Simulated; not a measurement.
## Si started on a B site in wurtzite BN, 96 atoms, charge −1

All numbers come from an electronic-structure code (PAW, plane waves, no spin–orbit coupling) at the single k point (¼, ¼, ¼) without its symmetry partners. The atoms were relaxed with PBEsol in a fixed cell; other functionals are single points on those atoms unless said otherwise. The valence top and gap of the host come from its small cell on a dense mesh, with the band extrema sought between the mesh points, lined up by the mean potential, PBEsol gap 4.96 eV, HSE06 gap 6.52 eV. The charge correction uses an assumed dielectric constant of 7.

Relaxed structure:

```
B Si N
1.0
     7.62299    0.00000    0.00000
     0.00000    8.80227    0.00000
     0.00000    0.00000    8.40658
B Si N
47 1 48
Direct
  0.00045 0.16596 0.00011
  0.00301 0.16933 0.49713
  0.33310 0.16514 0.00094
  0.33274 0.16472 0.49908
  0.16597 0.41618 0.00139
  0.16244 0.41392 0.49776
  0.00090 0.66660 0.00036
  0.00061 0.66682 0.49832
  0.66757 0.16406 0.00020
  0.67284 0.16031 0.49727
  0.49965 0.41568 0.00278
  0.33192 0.66734 0.99998
  0.33019 0.67247 0.49755
  0.16668 0.91623 0.99926
  0.16645 0.91700 0.49863
  0.83520 0.41600 0.00233
  0.78512 0.44188 0.51692
  0.66768 0.66768 0.00211
  0.66822 0.61583 0.51729
  0.50028 0.91619 0.99965
  0.50430 0.91646 0.49676
  0.83409 0.91603 0.99955
  0.83172 0.91505 0.49667
  0.16699 0.08246 0.25018
  0.16604 0.08243 0.74930
  0.00361 0.33172 0.25488
  0.99913 0.33248 0.74865
  0.50053 0.08250 0.24997
  0.50036 0.08192 0.74914
  0.33271 0.33245 0.24931
  0.32848 0.33055 0.75569
  0.16682 0.58334 0.24989
  0.16586 0.58259 0.74917
  0.00048 0.83295 0.24966
  0.99964 0.83255 0.74871
  0.83609 0.08166 0.24985
  0.83460 0.08191 0.74871
  0.67278 0.32938 0.24517
  0.66778 0.33093 0.75803
  0.49983 0.58866 0.24506
  0.49895 0.58433 0.75793
  0.33319 0.83447 0.24929
  0.33363 0.83356 0.74880
  0.83455 0.58354 0.24950
  0.83331 0.58277 0.75568
  0.66761 0.83648 0.25431
  0.66690 0.83262 0.74778
  0.51640 0.42363 0.50383
  0.00133 0.16561 0.18589
  0.00054 0.16621 0.68670
  0.33393 0.16589 0.18692
  0.33309 0.16566 0.68774
  0.16801 0.41724 0.18649
  0.16571 0.41574 0.68763
  0.00125 0.66668 0.18598
  0.99934 0.66567 0.68714
  0.66819 0.16370 0.18478
  0.66757 0.16587 0.68714
  0.50142 0.41644 0.18815
  0.49561 0.41384 0.70601
  0.33193 0.66814 0.18463
  0.33344 0.66644 0.68712
  0.16701 0.91648 0.18597
  0.16653 0.91602 0.68656
  0.83575 0.41632 0.18651
  0.83075 0.41656 0.69331
  0.66798 0.66775 0.18640
  0.66604 0.66392 0.69304
  0.49943 0.91692 0.18556
  0.50046 0.91604 0.68617
  0.83533 0.91632 0.18530
  0.83356 0.91548 0.68619
  0.16842 0.08037 0.43687
  0.16678 0.08245 0.93675
  0.01320 0.32671 0.43252
  0.00023 0.33259 0.93735
  0.49967 0.08458 0.43686
  0.50011 0.08267 0.93647
  0.32942 0.32933 0.43529
  0.33140 0.33157 0.94074
  0.16717 0.58383 0.43664
  0.16668 0.58274 0.93648
  0.00129 0.83280 0.43617
  0.00041 0.83265 0.93622
  0.83939 0.08159 0.43645
  0.83411 0.08238 0.93611
  0.68073 0.31782 0.42572
  0.66735 0.33154 0.94142
  0.49163 0.60000 0.42573
  0.49927 0.58372 0.94132
  0.33174 0.83629 0.43621
  0.33332 0.83323 0.93600
  0.84087 0.58676 0.43171
  0.83418 0.58320 0.93989
  0.66737 0.84760 0.43157
  0.66695 0.83325 0.93666
```

Chemical potentials μ are those of reference phases of the elements at zero temperature by the same functional (the usual solids, diamond for C, grey Sn, and the molecules H2, N2, O2, F2, Cl2, Br2 and S8).

| functional | E(defect) − E(host) − Σ nμ + q·E_VBM (eV) | monopole (eV) | alignment (eV) | formation energy at E_F = VBM (eV) | moment (μB) | wall time, shared host |
| --- | --- | --- | --- | --- | --- | --- |
| PBEsol | 10.15 | 0.35 | -0.25 | 10.25 | 0 (no spin) | 11 s on NVIDIA GB200 (relaxation) |
| HSE06 | 11.24 | 0.35 | -0.25 | 11.34 | 0 (no spin) | 10 s on NVIDIA GB200 |

HSE06 one-electron levels near the gap (the ten most localised at most), from the host's valence top, not corrected for the charge's images:

| level (eV) | spin | filling | atoms sharing it | element of the atom with most weight |
| --- | --- | --- | --- | --- |
| 0.59 | both | 2.00 | 9.0 | N |
| 2.11 | both | 2.00 | 11.9 | B |

All elements are taken at their own reference at once; growth conditions shift these energies, within the limits that competing phases set.

One k point and a cell of this size can leave errors of several tenths of an eV in such numbers.
